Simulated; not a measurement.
Method: DFT PBE, scalar-relativistic, plane waves, PAW. Settings: cutoff 420 eV, Γ-centred meshes spaced at most about 0.3 Å⁻¹, and about 0.25 Å⁻¹ or finer for metals (2π included), Gaussian smearing. No spin polarisation.

All energies are static (0 K, no zero-point motion).

Question: Which of these relaxed structures of Cd2TeSe5 is the lowest in energy?
A. Space group C2/m (No. 12), monoclinic, a = 8.314 Å, b = 5.695 Å, c = 8.384 Å, β = 94.5°. Around Cd lie 5 Se at 2.78–2.96 Å and 1 Te at 3.17 Å; around Te lie 4 Se at 2.85–2.92 Å and 2 Cd at 3.17 Å; Se on a site of symmetry 2/m has 4 Se at 2.72–2.85 Å and 2 Cd at 2.89 Å; Se on a second site of symmetry 2/m is surrounded by 2 Cd at 2.78 Å and 2 Te at 2.85 Å; 2 more sites not described.
B. Space group Cmm2 (No. 35), orthorhombic, a = 9.696 Å, b = 10.286 Å, c = 4.654 Å. Cd has 4 Se at 2.78 Å; Te is surrounded by 2 Se at 2.63 Å and 2 Se at 2.97 Å; Se on a site of symmetry mm2 is surrounded by 2 Se at 2.48 Å and 2 Se at 3.06 Å; Se on a site of symmetry m is surrounded by 1 Se at 2.48 Å, 2 Cd at 2.78 Å and 1 Te at 2.97 Å; 1 more site not described.

Answer: B. The other, A, lies 17 meV/atom higher. Counting Se atoms around Cd and Te (those within 1.25 times the shortest such distance or 1.15 times the sum of covalent radii; a plus sign parts nearer from farther groups): B has Cd 4, Te 2+2; A has Cd 5, Te 4. B holds Se–Se units of three or more atoms (shortest 2.48 Å); in A the shortest Se–Se distance is 2.72 Å, near bonding range too. Both come from invented guesses. The lowest form computed isn't among them: it has space group I4/m (No. 87), 25.8 Å³/atom and lies 23 meV/atom below the best shown.

For metals, differences of a few meV/atom aren't resolved. Weakly bound directions are ill-defined at this level, which has no dispersion term (Cmm2), and this can change margins and order among such cells. These runs have no spin–orbit coupling, which can matter for Te. Cells relaxed within their symmetry can be saddle points. Some types were kept out of the candidates beforehand, so the set may lack a known form.
